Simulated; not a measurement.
Input

```yaml
crystal:
  lattice:
    - [3.2774038178, 0.0, 0.0]
    - [0.0, 3.2774038178, 0.0]
    - [0.0, 0.0, 3.2774038178]
  atoms:
    - { symbol: Bi, position: [0.0, 0.0, 0.0] }
hamiltonian:
  xc: pbe
  pseudopotentials:
    kind: paw_fr
    paw:
      Bi: "pseudopotentials/Bi.paw"
basis:
  ecutwfc: 420
  fft_grid_basis: typed
kpoints:
  mp_grid: { grid: [10, 10, 10], shift: [0, 0, 0] }
magnetization:
  noncollinear: true
  spin_orbit: true
scf:
  occupations: { method: fermi_dirac, width: 0.1 }
```

Output

```
Engine: dft, x86_64-unknown-linux-gnu
Pseudopotentials: kind: paw_fr
Pseudopotential: Bi, paw_fr, valence charge 15, recommended cutoff 420 eV (normal) 
Functional definition: PBE
  parameter kappa = 0.804
  parameter beta = 0.06672455060314922
  exchange = pbe_x(kappa = kappa, mu = beta*pi^2/3)
  correlation = pbe_c(beta = beta)
non-collinear run that drives no moment, with spin-orbit: no starting moment large enough to seed its density (crystal.atoms[].spin), no starting occupations that ask for one, no magnetisation constraint and no magnetic field, so the semilocal B_xc is pinned to zero
Crystal: 1 atoms, lattice volume = 35.204 Å³
Basis set: ecut = 420 eV, 691 PW (Γ)
Bands: 24, of which v1, the nominal top of the filled ones, is band 15 counted from 1 (14 counted from 0)
Symmetry: 48 space group operations + 48 with time reversal
Magnetic group: BNS 221.93 (UNI 1595), of the structure as read, at distance tolerance 3.3e-5 Å
k-points: 56 of 1000
Projection manifold: j_resolved (fully-relativistic pseudo-atomic orbitals)
Non-local potential: Bi, projectors of the file, l = 0: 2, l = 1: 4, l = 2: 4, l = 3: 4
PAW form: soft (Blöchl's): semilocal exchange-correlation on the pseudo side does not see the compensation charge
PAW one-centre angular grid: Bi, 590 points (default); XC on 96 Gauss nodes
Initial density: superposition of atomic densities (chi_scale 0.1, normalization cell)
Initial wavefunctions: pseudopotential atomic-orbital guess
Functional: x = pbe(κ = 0.804, μ = 0.2195149727645171), c = pbe(β = 0.06672455060314922)
SCF iter   1: F=—  HF=-12438.415205 eV  |F-HF|=—  |Δ(HF+E_count)|=         —  Δρ=6.84e-3  dr2=1.64e-2  dr2_m=0.00e0 (ungated)  ethr=3.10e-3  |M|=0.00e0 ∫|m|=0.00e0 μB  |m|>n=0.0e0 m-floor=0.0e0 τ_xc=0.0e0  β_m=0.30  ⟨swp⟩=8.4  Hψ=4067  notcnv=0  defer=26
SCF iter   2: F=—  HF=-12438.416321 eV  |F-HF|=—  |Δ(HF+E_count)|=   1.12e-3  Δρ=5.55e-3  dr2=1.08e-2  dr2_m=0.00e0 (ungated)  ethr=1.09e-4  |M|=0.00e0 ∫|m|=0.00e0 μB  |m|>n=0.0e0 m-floor=0.0e0 τ_xc=0.0e0  β_m=0.51  ⟨swp⟩=1.1  Hψ=903  notcnv=0  defer=54
SCF iter   3: F=—  HF=-12438.419874 eV  |F-HF|=—  |Δ(HF+E_count)|=   3.55e-3  Δρ=2.79e-3  dr2=3.59e-3  dr2_m=0.00e0 (ungated)  ethr=7.22e-5  |M|=0.00e0 ∫|m|=0.00e0 μB  |m|>n=0.0e0 m-floor=0.0e0 τ_xc=0.0e0  β_m=0.46  ⟨swp⟩=2.1  Hψ=923  notcnv=0  defer=54
SCF iter   4: F=—  HF=-12438.419585 eV  |F-HF|=—  |Δ(HF+E_count)|=   2.89e-4  Δρ=1.81e-3  dr2=1.56e-3  dr2_m=0.00e0 (ungated)  ethr=2.39e-5  |M|=0.00e0 ∫|m|=0.00e0 μB  |m|>n=0.0e0 m-floor=0.0e0 τ_xc=0.0e0  β_m=0.73  ⟨swp⟩=1.0  Hψ=590  notcnv=0  defer=54
SCF iter   5: F=—  HF=-12438.419062 eV  |F-HF|=—  |Δ(HF+E_count)|=   5.24e-4  Δρ=6.56e-4  dr2=1.74e-4  dr2_m=0.00e0 (ungated)  ethr=1.04e-5  |M|=0.00e0 ∫|m|=0.00e0 μB  |m|>n=0.0e0 m-floor=0.0e0 τ_xc=0.0e0  β_m=0.82  ⟨swp⟩=2.0  Hψ=1011  notcnv=0  defer=54
SCF iter   6: F=—  HF=-12438.419005 eV  |F-HF|=—  |Δ(HF+E_count)|=   5.65e-5  Δρ=2.34e-4  dr2=2.17e-5  dr2_m=0.00e0 (ungated)  ethr=1.16e-6  |M|=0.00e0 ∫|m|=0.00e0 μB  |m|>n=0.0e0 m-floor=0.0e0 τ_xc=0.0e0  β_m=0.90  ⟨swp⟩=2.4  Hψ=1017  notcnv=0  defer=54
SCF iter   7: F=—  HF=-12438.418995 eV  |F-HF|=—  |Δ(HF+E_count)|=   1.03e-5  Δρ=1.50e-5  dr2=7.53e-8  dr2_m=0.00e0 (ungated)  ethr=6.67e-10  |M|=0.00e0 ∫|m|=0.00e0 μB  |m|>n=0.0e0 m-floor=0.0e0 τ_xc=0.0e0  β_m=0.95  ⟨swp⟩=2.8  Hψ=2135  notcnv=0
SCF iter   8: F=-12438.418995 eV  HF=-12438.418995 eV  |F-HF|=2.00e-11  |Δ(HF+E_count)|=   3.25e-8  Δρ=4.36e-7  dr2=3.17e-11  dr2_m=0.00e0 (ungated)  ethr=5.02e-10  |M|=0.00e0 ∫|m|=0.00e0 μB  |m|>n=0.0e0 m-floor=0.0e0 τ_xc=0.0e0  ⟨swp⟩=1.3  Hψ=1932  notcnv=0
SCF 1 converged in 8 iterations: F = -12438.418995 eV  dr2 = 3.17e-11
SCF converged after 8 iterations
Magnetization: |M| = 0.0000 μB,  M = (+0.0000, +0.0000, +0.0000) μB
Absolute magnetization: 0.0000 μB (∫|m|)
  site 0: m = (+0.0000, +0.0000, +0.0000) μB, |m| = 0.0000 μB  (R = 1.35 Å)
Free energy (F): -12438.418995 eV
Harris-Foulkes:  -12438.418995 eV  (|F-HF|=2.00e-11)
Internal energy: -12438.411473 eV  (E = F + TS)
E sigma→0 (E₀):  -12438.415234 eV
Entropy (-TS):   -0.007522 eV (-7.522 meV/atom)
Fermi energy:    9.659365 eV
--- Per-component energies (eV) ---
  E_band       = -106.749790
  E_kinetic    = 303.802329
  E_local      = -1546.367789  (includes V_loc(G=0)·N_el)
  E_nonlocal   = 560.573864
  E_hartree    = 503.605377
  E_xc         = -151.613022
  E_vxc        = -144.435861  (∫ρ·V_xc dr)
  E_paw        = -10705.988165  (= ΣΔE_a)
  E_vpaw       = -287.532797  (= ΣTr[D̂ρ^β])
  E_aug_tail   = -0.000376  (compensation charges beyond the density's cutoff)
  E_ewald      = -1402.423690
  E_smearing   = -0.007522  (= −TS)
  E_closure    = 0.000000  (closes the sum)
  Σ components = -12438.418995   (vs F -12438.418995, Δ=0.00e0)
```

The run behind this took 10 s (wall time) on one thread (processor not recorded). The program was a development build.
